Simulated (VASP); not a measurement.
## VASP 6.6.1 run: RbCl

INCAR

```
NBANDS = 15
LWAVE = .FALSE.
MAGMOM = 2 2
EDIFF = 1E-9
LASPH = .TRUE.
IBRION = -1
ENCUT = 520
NSW = 0
LCHARG = .FALSE.
SIGMA = 0.02
LREAL = .FALSE.
ISPIN = 2
PREC = Accurate
GGA = PE
NELM = 120
ISIF = 2
ISMEAR = -1
```

KPOINTS

```
KPOINTS created by Atomic Simulation Environment
0
Monkhorst-Pack
6 6 6
0 0 0
```

POSCAR

```
Rb Cl
 1.0000000000000000
     0.0000000000000000    3.3058128186000002    3.3058128186000002
     3.3719290749000002    0.0000000000000000    3.3058128186000002
     3.3719290749000002    3.3058128186000002    0.0000000000000000
 Rb  Cl
   1   1
Cartesian
  0.0000000000000000  0.0000000000000000  0.0000000000000000
  3.3719290749000002  3.3058128185999998  3.3058128185999998
```

The recommended PBE PAW datasets give the neutral cell 16 valence electrons.

Command

```
mpirun -np 1 vasp_std
```

Predict the outcome of this run.

It converged. Results: pressure 0.3 GPa; magnetic moment of the cell 0.00 μB.

OSZICAR

```
N       E                     dE             d eps       ncg     rms          rms(c)
DAV:   1     0.847424737687E+02    0.84742E+02   -0.71157E+03  3780   0.923E+02
DAV:   2     0.478100505770E+00   -0.84264E+02   -0.76942E+02  5491   0.169E+02
DAV:   3    -0.526902032466E+01   -0.57471E+01   -0.57153E+01  5096   0.449E+01
DAV:   4    -0.541590449289E+01   -0.14688E+00   -0.14686E+00  5719   0.713E+00
DAV:   5    -0.541683070444E+01   -0.92621E-03   -0.92620E-03  5252   0.574E-01    0.987E+00
DAV:   6    -0.658333055969E+01   -0.11665E+01   -0.10248E+00  4753   0.548E+00    0.329E+00
DAV:   7    -0.665076745373E+01   -0.67437E-01   -0.19769E-01  3955   0.259E+00    0.185E+00
DAV:   8    -0.666255167856E+01   -0.11784E-01   -0.37192E-02  4935   0.117E+00    0.994E-01
DAV:   9    -0.667006652479E+01   -0.75148E-02   -0.71100E-03  4613   0.642E-01    0.486E-01
DAV:  10    -0.667160751828E+01   -0.15410E-02   -0.20457E-03  4354   0.381E-01    0.157E-01
DAV:  11    -0.667217032916E+01   -0.56281E-03   -0.27974E-04  4571   0.138E-01    0.949E-02
DAV:  12    -0.667251251873E+01   -0.34219E-03   -0.20132E-04  4102   0.967E-02    0.380E-02
DAV:  13    -0.667260245878E+01   -0.89940E-04   -0.88532E-05  4158   0.690E-02    0.574E-03
DAV:  14    -0.667260480208E+01   -0.23433E-05   -0.32414E-06  5124   0.148E-02    0.312E-03
DAV:  15    -0.667260675371E+01   -0.19516E-05   -0.22514E-06  4200   0.109E-02    0.150E-03
DAV:  16    -0.667260695646E+01   -0.20275E-06   -0.22174E-07  4613   0.359E-03    0.643E-04
DAV:  17    -0.667260702632E+01   -0.69858E-07   -0.37122E-08  4613   0.131E-03    0.418E-04
DAV:  18    -0.667260703127E+01   -0.49433E-08   -0.15532E-08  4221   0.970E-04    0.119E-04
DAV:  19    -0.667260702391E+01    0.73567E-08   -0.12996E-09  4782   0.323E-04    0.470E-05
DAV:  20    -0.667260702344E+01    0.46725E-09   -0.91720E-11  3668   0.102E-04
   1 F= -.66726070E+01 E0= -.66726070E+01  d E =-.468754E-12  mag=     0.0000
```

The shifted mesh misses Γ, so a band edge there is missed.

On sound settings PBE gives a gap of 4.88 eV on its mesh and a pressure of 0.3 GPa for the intended cell.

Timing: the VASP run behind this (2 atoms in its input) took 2.6 min (wall time) on one MPI rank of Intel Xeon Platinum 8488C. The host was shared with other jobs, which can slow a run.
